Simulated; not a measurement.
An input:

```yaml
crystal:
  lattice:
    - [-2.0088085126, 2.0088085126, 2.0088085126]
    - [2.0088085126, -2.0088085126, 2.0088085126]
    - [2.0088085126, 2.0088085126, -2.0088085126]
  atoms:
    - { symbol: Pb, position: [0.0, 0.0, 0.0] }
hamiltonian:
  xc: lda
  pseudopotentials:
    kind: paw
    paw:
      Pb: "pseudopotentials/Pb.paw"
basis:
  ecutwfc: 420
  fft_grid_basis: typed
kpoints:
  mp_grid: { grid: [13, 13, 13], shift: [0, 0, 0] }
magnetization:
  spin_polarized: false
scf:
  occupations: { method: fermi_dirac, width: 0.1 }
  lower_state_search: "off"
output:
  stress: true
```

and its output:

```
Warning: the record states the generating functional pbe (its physics header spells it `PBE`), which answers neither for hamiltonian.xc's functional nor for the lda family's — results may be inconsistent (PPs are generated against a specific XC)
Engine: dft, aarch64-unknown-linux-gnu
Pseudopotentials: kind: paw
Pseudopotential: Pb, paw, valence charge 14, recommended cutoff 420 eV (normal) 
Functional definition: SPW92
  exchange = slater_x
  correlation = pw_c
Crystal: 1 atoms, lattice volume = 32.425 Å³
Basis set: ecut = 420 eV, 627 PW (Γ)
Bands: 11, of which v1, the nominal top of the filled ones, is band 7 counted from 1 (6 counted from 0)
Symmetry: 48 space group operations
Space group: Im-3m (ITA 229), of the structure as read, at distance tolerance 3.2e-5 Å
k-points: 84 of 2197
Non-local potential: Pb, projectors of the file, l = 0: 2, l = 1: 2, l = 2: 2, l = 3: 2
PAW form: soft (Blöchl's): semilocal exchange-correlation on the pseudo side does not see the compensation charge
PAW frozen core: Pb, regenerated for the run's functional, and the local potential with it (the file was generated under x = pbe(κ = 0.804, μ = 0.2195149727645171), c = pbe(β = 0.06672455060314922))
PAW one-centre angular grid: Pb, 590 points (default); XC on 64 Gauss nodes
Initial density: superposition of atomic densities (neutral atoms: chi_scale 0, normalization atom), corrected by the library's trained network
Initial wavefunctions: pseudopotential atomic-orbital guess
Functional: x = slater, c = lda
SCF iter   1: F=—  HF=-11602.276387 eV  |F-HF|=—  |Δ(HF+E_count)|=         —  Δρ=4.48e-3  dr2=3.66e-3  ethr=1.77e-3  ⟨swp⟩=5.5  Hψ=5975  notcnv=0
SCF iter   2: F=—  HF=-11602.274994 eV  |F-HF|=—  |Δ(HF+E_count)|=   1.39e-3  Δρ=2.34e-3  dr2=1.02e-3  ethr=2.61e-5  ⟨swp⟩=1.0  Hψ=1598  notcnv=0
SCF iter   3: F=—  HF=-11602.274666 eV  |F-HF|=—  |Δ(HF+E_count)|=   3.28e-4  Δρ=3.03e-4  dr2=3.63e-5  ethr=7.31e-6  ⟨swp⟩=2.1  Hψ=1380  notcnv=0  defer=1
SCF iter   4: F=—  HF=-11602.274663 eV  |F-HF|=—  |Δ(HF+E_count)|=   2.98e-6  Δρ=1.70e-4  dr2=6.18e-6  ethr=2.59e-7  ⟨swp⟩=2.0  Hψ=1495  notcnv=0  defer=1
SCF iter   5: F=—  HF=-11602.274661 eV  |F-HF|=—  |Δ(HF+E_count)|=   2.42e-6  Δρ=4.02e-5  dr2=5.54e-7  ethr=4.42e-8  ⟨swp⟩=2.0  Hψ=1351  notcnv=0  defer=1
SCF iter   6: F=-11602.274661 eV  HF=-11602.274661 eV  |F-HF|=3.22e-8  |Δ(HF+E_count)|=   2.60e-8  Δρ=1.03e-5  dr2=5.82e-8  ethr=7.14e-10  ⟨swp⟩=4.0  Hψ=2634  notcnv=0
SCF 1 converged in 6 iterations: F = -11602.274661 eV  dr2 = 5.82e-8
SCF converged after 6 iterations
Free energy (F): -11602.274661 eV
Harris-Foulkes:  -11602.274661 eV  (|F-HF|=3.22e-8)
Internal energy: -11602.255686 eV  (E = F + TS)
E sigma→0 (E₀):  -11602.265173 eV
Entropy (-TS):   -0.018974 eV (-18.974 meV/atom)
Fermi energy:    9.631022 eV
--- Per-component energies (eV) ---
  E_band       = -53.878103
  E_kinetic    = 288.663625
  E_local      = -1063.350579  (includes V_loc(G=0)·N_el)
  E_nonlocal   = 353.617700
  E_hartree    = 418.344930
  E_xc         = -218.774935
  E_vxc        = -133.055710  (∫ρ·V_xc dr)
  E_paw        = -10102.418591  (= ΣΔE_a)
  E_vpaw       = -336.435662  (= ΣTr[D̂ρ^β])
  E_aug_tail   = 0.000044  (compensation charges beyond the density's cutoff)
  E_ewald      = -1278.260166
  E_core_change = -0.077714  (= ΣΔE_core)
  E_smearing   = -0.018974  (= −TS)
  E_closure    = 0.000000  (closes the sum)
  Σ components = -11602.274661   (vs F -11602.274661, Δ=0.00e0)
--- Stress (GPa, compression-positive) ---
       -4.481121      -0.000000      -0.000000
       -0.000000      -4.481121      -0.000000
       -0.000000       0.000000      -4.481121
  P = ⅓ Tr σ = -4.4811 GPa (-44.811 kbar)
```

The run behind this took 0.67 s of wall time on 2 threads (processor not recorded). The program was a development build.
